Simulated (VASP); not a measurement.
A run of VASP 6.6.1 is set up as follows.

The input INCAR:

```
SYSTEM = ZrS2
PREC = Accurate
ENCUT = 520
EDIFF = 1E-6
ISMEAR = 0
SIGMA = 0.04
LREAL = .False.
LASPH = .True.
NELM = 100
ALGO = Fast
ISIF = 2
LWAVE = .False.
LCHARG = .False.
LDIPOL = .True.
IDIPOL = 3
DIPOL = 0.5 0.5 0.635
GGA = PS
NBANDS = 46
```

KPOINTS

```
regular mesh
0
Gamma
  6 6 1
  0 0 0
```

POSCAR

```
ZrS2
1.0
    6.2926113513      0.0000000000      0.0000000000
   -3.1463056756      5.4495612864      0.0000000000
    0.0000000000      0.0000000000     24.6400000000
S Zr
6 3
Direct
    0.6666670000      0.6666670000      0.5758378081
    0.3335206872      0.9993279623      0.5758364865
    1.0008591619      0.3335106857      0.5758364213
    0.3338229944      0.3328598164      0.6934182015
    0.9998983845      0.6663604971      0.6934188086
    0.6673238396      1.0002885073      0.6934181118
    0.3336817597      0.6665019552      0.6348920067
    0.0003481663     -0.0001647114      0.6346084529
    0.6670151818      0.3331710171      0.6344288620
```

Potentials or basis: VASP PAW PBE potentials, release 64 (S, Zr_sv).

Run with:

```bash
$ cat potpaw_PBE.64/S/POTCAR potpaw_PBE.64/Zr_sv/POTCAR > POTCAR
$ mpirun -np 1 vasp_std > vasp.out
```

What does it give for the band gap on the k mesh?

1.03 eV.

Estimate the largest force.

0.013 eV/Å.

Forces on the atoms (eV/Å):
```
S    0.005 -0.001 -0.007
S   -0.002  0.004 -0.007
S   -0.003 -0.004 -0.007
S    0.000  0.001  0.013
S    0.001 -0.001  0.013
S   -0.001  0.000  0.013
Zr   0.000  0.000 -0.010
Zr   0.000  0.000 -0.007
Zr   0.000  0.000 -0.002
```

Caveat: the PAW data sets were made with another functional, which shifts forces and pressure a little.

Cost: the PBEsol single point behind this (9 atoms in its input) took 13 min (wall time) on one MPI rank of Intel Xeon Platinum 8488C (Sapphire Rapids). The host was shared with other jobs, which can slow a run.
